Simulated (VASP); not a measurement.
# TaS2 in VASP: notebook

Runs on TaS2. Level: PBE+D3(BJ). Tasks: single point.

Program: VASP 6.6.1. These are calculated values, not measurements. Logs are shortened: lines on timing, memory, paths and dates and some standing lists are left out, and cuts for length are marked.

## 1. The slab as given

The cell holds a slab with vacuum, 3 atoms: a = 3.363 Å, b = 3.363 Å, c = 32.000 Å, α = 90.00°, β = 90.00°, γ = 120.00°.

The cell was built by a generator and needn't be a form met in nature.

## 2. Single point, PBE+D3(BJ) (the lower layer alone in the bilayer's cell)

INCAR

```
SYSTEM = TaS2
PREC = Accurate ; ENCUT = 520
EDIFF = 1E-7 ; ISMEAR = 0
SIGMA = 0.1 ; LREAL = .False.
LASPH = .True. ; NELM = 80
ALGO = Fast ; ISIF = 2
LWAVE = .False. ; LCHARG = .False.
LDIPOL = .True. ; IDIPOL = 3
DIPOL = 0.5 0.5 0.255 ; GGA = PE
IVDW = 12 ; NBANDS = 18
```

KPOINTS

```
regular mesh
0
Gamma
  12 12 1
  0 0 0
```

POSCAR

```
TaS2
1.0
    3.3438573964      0.0000000000      0.0000000000
   -1.6719286982      2.8958654519      0.0000000000
    0.0000000000      0.0000000000     23.6691223278
Ta S
1 2
Direct
    0.0000000000      0.0000000000      0.2552811422
    0.3333333333      0.6666666667      0.3204411663
    0.6666666667      0.3333333333      0.1901211180
```

Potentials or basis: VASP PAW PBE potentials, release 64 (Ta_pv, S).

Started as:

```bash
$ cat potpaw_PBE.64/Ta_pv/POTCAR potpaw_PBE.64/S/POTCAR > POTCAR
$ mpirun -np 1 vasp_std > vasp.out
```

OUTCAR:

```text
SYSTEM = TaS2
   PREC = Accurate
   ENCUT = 520
   EDIFF = 1E-7
   ISMEAR = 0
   LREAL = .False.
   LASPH = .True.
   NELM = 80
   ISIF = 2
   GGA = PE
   IVDW = 12
 IVDW          = 12

 ion  position               nearest neighbor table
   1  0.000  0.000  0.255-   2 2.47   2 2.47   2 2.47   3 2.47   3 2.47   3 2.47
   2  0.333  0.667  0.320-   1 2.47   1 2.47   1 2.47
   3  0.667  0.333  0.190-   1 2.47   1 2.47   1 2.47

  LATTYP: Found a hexagonal cell.
 ALAT       =     3.3438573964
 C/A-ratio  =     7.0783886757

  Lattice vectors:

 A1 = (   3.3438573964,   0.0000000000,   0.0000000000)
 A2 = (  -1.6719286982,   2.8958654519,   0.0000000000)
 A3 = (   0.0000000000,   0.0000000000,  23.6691223278)

Analysis of symmetry for initial positions (statically):
=====================================================================
 Subroutine PRICEL returns:
 Original cell was already a primitive cell.

 Routine SETGRP: Setting up the symmetry group for a
 hexagonal supercell.

 Subroutine GETGRP returns: Found 12 space group operations
 (whereof  6 operations were pure point group operations)
 out of a pool of 24 trial point group operations.

The static configuration has the point symmetry C_3v.
 The point group associated with its full space group is D_3d.

Analysis of symmetry for dynamics (positions and initial velocities):
=====================================================================
 Subroutine PRICEL returns:
 Original cell was already a primitive cell.

 Routine SETGRP: Setting up the symmetry group for a
 hexagonal supercell.

 Subroutine GETGRP returns: Found 12 space group operations
 (whereof  6 operations were pure point group operations)
 out of a pool of 24 trial point group operations.

The dynamic configuration has the point symmetry C_3v.
 The point group associated with its full space group is D_3d.

 Subroutine INISYM returns: Found 12 space group operations
 (whereof  6 operations are pure point group operations),
 and found     1 'primitive' translations

----------------------------------------------------------------------------------------

                                     Primitive cell

  volume of cell :     229.1967

  direct lattice vectors                    reciprocal lattice vectors
     3.343857396  0.000000000  0.000000000     0.299055815  0.172659955  0.000000000
    -1.671928698  2.895865452  0.000000000     0.000000000  0.345319911  0.000000000
     0.000000000  0.000000000 23.669122328     0.000000000  0.000000000  0.042249137

  length of vectors
     3.343857396  3.343857396 23.669122328     0.345319911  0.345319911  0.042249137

  position of ions in fractional coordinates (direct lattice)
     0.000000000  0.000000000  0.255281142
     0.333333333  0.666666667  0.320441166
     0.666666667  0.333333333  0.190121118

  ion indices of the primitive-cell ions
   primitive index   ion index
                 1           1
                 2           2
                 3           3

----------------------------------------------------------------------------------------

 KPOINTS: regular mesh

Automatic generation of k-mesh.
 Grid dimensions read from file:
 generate k-points for:   12   12    1

 Generating k-lattice:

  Cartesian coordinates                     Fractional coordinates (reciprocal lattice)
     0.024921318  0.014388330  0.000000000     0.083333333  0.000000000  0.000000000
     0.000000000  0.028776659  0.000000000     0.000000000  0.083333333  0.000000000
     0.000000000  0.000000000  0.042249137     0.000000000  0.000000000  1.000000000

  Length of vectors
     0.028776659  0.028776659  0.042249137

  Shift w.r.t. Gamma in fractional coordinates (k-lattice)
     0.000000000  0.000000000  0.000000000

 Subroutine IBZKPT returns following result:
 ===========================================

 Found     19 irreducible k-points:

 Following reciprocal coordinates:
            Coordinates               Weight
  0.000000  0.000000  0.000000      1.000000
  0.083333  0.000000  0.000000      6.000000
  0.166667  0.000000  0.000000      6.000000
  0.250000  0.000000  0.000000      6.000000
  0.333333  0.000000  0.000000      6.000000
  0.416667  0.000000  0.000000      6.000000
[... 11 lines left out ...]
  0.333333  0.250000  0.000000     12.000000
  0.333333  0.333333  0.000000      2.000000
   k-points           NKPTS =     19   k-points in BZ     NKDIM =     19   number of bands    NBANDS=     18
   number of dos      NEDOS =    301   number of ions     NIONS =      3
   total plane-waves  NPLWV = 141120
   dimension x,y,z NGX =    28 NGY =   28 NGZ =  180
   dimension x,y,z NGXF=    56 NGYF=   56 NGZF=  360
   ions per type =               1   2
   NGX,Y,Z   is equivalent  to a cutoff of  13.92, 13.92, 12.64 a.u.
   NGXF,Y,Z  is equivalent  to a cutoff of  27.84, 27.84, 25.29 a.u.
 SYSTEM =  TaS2
   PREC   = accura    normal or accurate (medium, high low for compatibility)
   ISTART =      0    job   : 0-new  1-cont  2-samecut
   ICHARG =      2    charge: 1-file 2-atom 10-const
   ISPIN  =      1    spin polarized calculation?
   LNONCOLLINEAR =      F non collinear calculations
   LSORBIT =      F    spin-orbit coupling
   LASPH  =      T    aspherical Exc in radial PAW
   ENCUT  =  520.0 eV  38.22 Ry    6.18 a.u.   6.22  6.22 44.01*2*pi/ulx,y,z
   NELM   =     80;   NELMIN=  2; NELMDL= -5     # of ELM steps
   EDIFF  = 0.1E-06   stopping-criterion for ELM
   LREAL  =      F    real-space projection
   EDIFFG = 0.1E-05   stopping-criterion for IOM
   NSW    =      0    number of steps for IOM
   IBRION =     -1    ionic relax: 0-MD 1-quasi-New 2-CG
   NFREE  =      0    steps in history (QN), initial steepest desc. (CG)
   ISIF   =      2    stress and relaxation
   ISYM   =      2    0-nonsym 1-usesym 2-fastsym
   POTIM  = 0.5000    time-step for ionic-motion
   TEBEG  =    0.0;   TEEND  =   0.0 temperature during run
   PSTRESS=    0.0 pullay stress
   NELECT =      23.0000    total number of electrons
   NUPDOWN=      -1.0000    fix difference up-down
   EMIN   =  10.00;   EMAX   =-10.00  energy-range for DOS
   EFERMI =   0.00;   METHOD = LEGACY
   ISMEAR =     0;   SIGMA  =   0.10  broadening in eV -4-tet -1-fermi 0-gaus
   EFERMI_NEDOS =   21; number of points for ismear=-14 and -15
   IALGO  =     68    algorithm
   IMIX   =      4    mixing-type and parameters
     AMIX     =   0.40;   BMIX     =  1.00
     AMIX_MAG =   1.60;   BMIX_MAG =  1.00
  volume/ion in A,a.u.               =      76.40       515.57
  Fermi-wavevector in a.u.,A,eV,Ry     =   0.760761  1.437629  7.874463  0.578757
  Thomas-Fermi vector in A             =   1.859850
   LORBIT       =      0    0 simple, 1 ext, 2 COOP (PROOUT), +10 PAW based schemes
   GGA     = PE    functional components
   LHFCALC =     F    Hartree Fock is set to
   AEXX    =    0.0000 exact exchange contribution
   IVDW    =    12    specifies the selected vdW correction
   LEPSILON=     F    determine dielectric tensor
   LRPA    =     F    only Hartree local field effects (RPA)
 non-spin polarized calculation
 RMM-DIIS sequential band-by-band and
 Gauss-broadening in eV      SIGMA  =   0.10
  energy-cutoff  :      520.00
  volume of cell :      229.20
 maximum number of plane-waves:      6209
 NGX is ok and might be reduce to    28
   NGX = 13   NGY = 13   NGZ = 89

 dipolmoment           0.000000      0.000000      0.000000 electrons x Angstroem

 number of electron      22.9999996 magnetization

 dipolmoment           0.000000      0.000000     -0.000001 electrons x Angstroem

 Free energy of the ion-electron system (eV)
  ---------------------------------------------------
  ext. energy  EPLUGINS =         0.00000000
  ---------------------------------------------------
  free energy    TOTEN  =       -23.14895273 eV

  energy without entropy =      -23.14055380  energy(sigma->0) =      -23.14475327

 E-fermi :  -2.3419     XC(G=0):  -3.0887

 val. band max:       -2.3557750372   @ k =   0.1667   0.0833   0.0000
 cond. band min:      -2.2927617243   @ k =   0.4167   0.1667   0.0000
 fundamental gap:      0.0630133129
 Fermi energy:        -2.3418939879

 k-point     1 :       0.0000    0.0000    0.0000
  band No.  band energies     occupation
      1     -37.6848      2.00000
      2     -37.6646      2.00000
      3     -37.6646      2.00000
      4     -17.1176      2.00000
      5     -15.6535      2.00000
      6      -8.6592      2.00000
[... 10 lines left out ...]
     17       2.0362      0.00000
     18       2.2949      0.00000

 k-point     2 :       0.0833    0.0000    0.0000
  band No.  band energies     occupation
      1     -37.6845      2.00000
      2     -37.6810      2.00000
      3     -37.6692      2.00000
      4     -17.0129      2.00000
      5     -15.6385      2.00000
      6      -8.5330      2.00000
[... 10 lines left out ...]
     17       2.2395      0.00000
     18       2.4518      0.00000

 k-point     3 :       0.1667    0.0000    0.0000
  band No.  band energies     occupation
      1     -37.7384      2.00000
      2     -37.6816      2.00000
      3     -37.6707      2.00000
      4     -16.7161      2.00000
      5     -15.5959      2.00000
      6      -8.1826      2.00000
[... 10 lines left out ...]
     17       2.7146      0.00000
     18       2.8891      0.00000

 k-point     4 :       0.2500    0.0000    0.0000
  band No.  band energies     occupation
      1     -37.8112      2.00000
      2     -37.6985      2.00000
      3     -37.6567      2.00000
      4     -16.2861      2.00000
      5     -15.5246      2.00000
      6      -7.8217      2.00000
[... 270 lines left out ...]
      4     -15.3319      2.00000
      5     -15.2881      2.00000
      6      -8.1397      2.00000
[... 10 lines left out ...]
     17       4.1868      0.00000
     18       4.8873      0.00000

 k-point    18 :       0.3333    0.2500    0.0000
  band No.  band energies     occupation
      1     -37.9014      2.00000
      2     -37.8184      2.00000
      3     -37.6234      2.00000
      4     -15.2843      2.00000
      5     -15.0803      2.00000
      6      -8.2770      2.00000
[... 10 lines left out ...]
     17       4.0730      0.00000
     18       4.9725      0.00000

 k-point    19 :       0.3333    0.3333    0.0000
  band No.  band energies     occupation
      1     -37.8659      2.00000
      2     -37.8659      2.00000
      3     -37.6215      2.00000
      4     -15.1377      2.00000
      5     -15.1377      2.00000
      6      -7.8143      2.00000
[... 10 lines left out ...]
     17       3.9879      0.00000
     18       6.0783      0.00000

------------------------ aborting loop because EDIFF is reached ----------------------------------------

 vacuum level on the upper side and lower side of the slab       (xc-potential included)        -0.096        -0.097

 Edisp (eV)   -0.85589

 E8    (eV) :    -0.3909

  FORCE on cell =-STRESS in cart. coord.  units (eV):
  Direction    XX          YY          ZZ          XY          YZ          ZX
  --------------------------------------------------------------------------------------
  -------------------------------------------------------------------------------------
  Total      -0.01258    -0.01258    -0.06359    -0.00000     0.00000     0.00000
  in kB      -0.08792    -0.08792    -0.44452    -0.00000     0.00000     0.00000
  external pressure =       -0.21 kB  Pullay stress =        0.00 kB

 VOLUME and BASIS-vectors are now :
 -----------------------------------------------------------------------------
  energy-cutoff  :      520.00
  volume of cell :      229.20
      direct lattice vectors                 reciprocal lattice vectors
     3.343857396  0.000000000  0.000000000     0.299055815  0.172659955  0.000000000
    -1.671928698  2.895865452  0.000000000     0.000000000  0.345319911  0.000000000
     0.000000000  0.000000000 23.669122328     0.000000000  0.000000000  0.042249137

 POSITION                                       TOTAL-FORCE (eV/Angst)
 -----------------------------------------------------------------------------------
      0.00000      0.00000      6.04228         0.000000      0.000000     -0.000000
     -0.00000      1.93058      7.58456        -0.000000     -0.000000     -0.012570
      1.67193      0.96529      4.50000         0.000000      0.000000      0.012570
 -----------------------------------------------------------------------------------
    total drift:                                0.000000     -0.000000     -0.000027

  FREE ENERGIE OF THE ION-ELECTRON SYSTEM (eV)
  ---------------------------------------------------
  free  energy   TOTEN  =       -24.0048476663 eV

  energy  without entropy=      -23.9964487294  energy(sigma->0) =      -24.00064820

 vacuum level on the upper side and lower side of the slab         2.575         2.574
```

It took 1.8 min on 1 thread of Intel Xeon 6975P-C (Granite Rapids), shared host; peak memory 0.39 GiB.

What came out:

| Quantity | Value |
| --- | --- |
| Free energy | -24.0048 eV |
| Largest force | 0.013 eV/Å |
| Band gap on the k mesh | none (metal or under the smearing width) |
| Dispersion energy per atom | -0.285 eV |

Forces on the atoms (eV/Å):
```
Ta   0.000  0.000  0.000
S    0.000  0.000 -0.013
S    0.000  0.000  0.013
```

Levels at points of the mesh, in eV from the Fermi level:
| k point | band 9 | band 10 | band 11 | band 12 | band 13 | band 14 |
| --- | --- | --- | --- | --- | --- | --- |
| (0.00, 0.00, 0.00) | -2.71 | -0.72 | -0.72 | 0.13 | 0.13 | 0.31 |
| (0.50, 0.00, 0.00) | -3.87 | -2.88 | -1.94 | -1.17 | 2.54 | 3.12 |

## 3. Single point, PBE+D3(BJ)

INCAR

```
PREC = Accurate ; ENCUT = 520
EDIFF = 1E-6 ; ISMEAR = 0
SIGMA = 0.1 ; LREAL = False
LASPH = True ; NELM = 60
ALGO = Fast ; ISIF = 2
LWAVE = False ; LCHARG = False
LDIPOL = True ; IDIPOL = 3
DIPOL = 0.5 0.5 0.500 ; GGA = PE
IVDW = 12 ; NBANDS = 18
```

KPOINTS

```
regular mesh
0
Gamma
  6 6 1
```

POSCAR

```
TaS2
1.0
    3.3629213554      0.0000000000      0.0000000000
   -1.6814606777      2.9123753247      0.0000000000
    0.0000000000      0.0000000000     32.0000000000
Ta S
1 2
Direct
    0.0000000000      0.0000000000      0.5000000000
    0.3333333333      0.6666666667      0.5477192975
    0.6666666667      0.3333333333      0.4522807025
```

Potentials or basis: VASP PAW PBE potentials, release 64 (Ta_pv, S).

Started as:

```bash
$ cat potpaw_PBE.64/Ta_pv/POTCAR potpaw_PBE.64/S/POTCAR > POTCAR
$ mpirun -np 1 vasp_std > vasp.out
```

It took 66 s on 1 thread of Intel Xeon 6975P-C (Granite Rapids), shared host; peak memory 0.45 GiB.

It converged, with:

- Free energy: -23.9616 eV
- Largest force: 0.013 eV/Å
- Band gap on the k mesh: none (metal or under the smearing width)
- Dispersion energy per atom: -0.283 eV

Forces in eV/Å, atoms in the order of the input:
```
Ta   0.000  0.000  0.000
S    0.000  0.000  0.013
S    0.000  0.000 -0.013
```

Levels at points of the mesh, in eV from the Fermi level:
```csv
k point,band 8,band 9,band 10,band 11,band 12,band 13,band 14,band 15
"(0.00, 0.00, 0.00)",-3.98,-2.76,-0.87,-0.87,0.02,0.02,0.31,3.91
"(0.50, 0.00, 0.00)",-4.46,-4.00,-2.96,-2.09,-1.20,2.37,2.94,4.47
```
